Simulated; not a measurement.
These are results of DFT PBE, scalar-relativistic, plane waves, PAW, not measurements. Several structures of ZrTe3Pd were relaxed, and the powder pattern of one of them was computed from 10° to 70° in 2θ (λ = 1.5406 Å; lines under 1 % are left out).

Cu Kα1 powder pattern (kinematic, no thermal factors).
2θ (°) (relative intensity): 16.04 (6), 18.59 (12), 22.79 (11), 23.55 (7), 25.36 (2), 26.30 (3), 27.94 (18), 30.12 (78), 30.17 (19), 31.06 (57), 31.58 (72), 32.41 (3), 35.64 (100), 36.94 (28), 37.70 (36), 39.91 (2), 41.55 (10), 41.63 (15), 44.37 (60), 44.83 (23), 44.94 (12), 46.16 (37), 49.00 (12), 49.49 (4), 49.62 (3), 49.91 (6), 50.17 (2), 52.08 (2), 52.69 (7), 53.81 (8), 54.14 (4), 54.82 (5), 55.05 (4), 55.24 (8), 56.68 (20), 57.41 (19), 57.52 (1), 57.75 (1), 57.98 (1), 59.72 (3), 61.06 (17), 64.21 (15), 64.75 (1), 65.95 (36), 66.48 (8), 66.73 (1), 67.30 (3), 67.85 (3), 69.71 (4), 69.98 (3)

**Question.** Which structure gives it?
A.

```
Zr Te Pd
1.0
     4.09047    2.36164    4.13869
    -4.09047    2.36164    4.13869
     0.00000   -4.72327    4.13869
Zr Te Pd
2 6 2
Direct
  0.75000 0.75000 0.75000
  0.25000 0.25000 0.25000
  0.38115 0.75000 0.11885
  0.75000 0.11885 0.38115
  0.11885 0.38115 0.75000
  0.25000 0.88115 0.61885
  0.88115 0.61885 0.25000
  0.61885 0.25000 0.88115
  0.50000 0.50000 0.50000
  0.00000 0.00000 0.00000
```

B.

```
Zr Te Pd
1.0
     3.93118    0.00000    0.00000
    -1.96559    3.40451    0.00000
     0.00000    0.00000   11.18798
Zr Te Pd
1 3 1
Cartesian
  0.0000 0.0000 1.7186
  1.9656 1.1348 3.5856
  0.0000 0.0000 7.4130
  0.0000 2.2697 11.1106
  0.0000 2.2697 6.1559
```

C.

```
Zr Te Pd
1.0
     1.96518   -6.77093    0.00000
     1.96518    6.77093    0.00000
     0.00000    0.00000    9.53554
Zr Te Pd
2 6 2
Direct
  0.24766 0.75234 0.25000
  0.75234 0.24766 0.75000
  0.90978 0.09022 0.25000
  0.09022 0.90978 0.75000
  0.34932 0.65068 0.95351
  0.34932 0.65068 0.54649
  0.65068 0.34932 0.45351
  0.65068 0.34932 0.04649
  0.00000 0.00000 0.50000
  0.00000 0.00000 0.00000
```

**Answer.** C. Its strongest line, at 2θ = 35.64°, has d = λ/(2 sin θ) = 2.517 Å and is the (1 3 2) reflection of the conventional Cmcm cell with a = 3.930 Å, b = 13.542 Å, c = 9.536 Å. The others have their strongest lines at 30.7° (A); 30.7° (B).

The cells needn't be stable.
